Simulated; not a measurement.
Ru, bcc: geometry optimisation

Computed with an electronic-structure code, DFT, r2SCAN, plane waves (500 eV) with PAW, scalar-relativistic. The PAW files were generated under PBE, with cores re-solved for the functional.

k-point mesh 15×15×15, Fermi-Dirac smearing 0.1 eV, no spin polarisation. Cell and atoms relax.

Starting structure:

```xyz
1
Lattice="-1.5020 1.5020 1.5020 1.5020 -1.5020 1.5020 1.5020 1.5020 -1.5020" Properties=species:S:1:pos:R:3 pbc="T T T"
Ru    0.0000    0.0000    0.0000
```

Problem. The pressure at the start is 9.2 GPa. By how much does the volume change?

Solution. From 13.55 to 13.94 Å³ per atom, 2.9 %. The final cell has a = 3.033 Å.

Problem. How much energy does the relaxation gain?

Solution. 10.9 meV per atom.

Timing: the r2SCAN relaxation behind this took 18 s (wall time) on one thread of Intel Xeon Platinum 8259CL (Skylake/Cascade Lake). The host was shared, and the program was a development build.
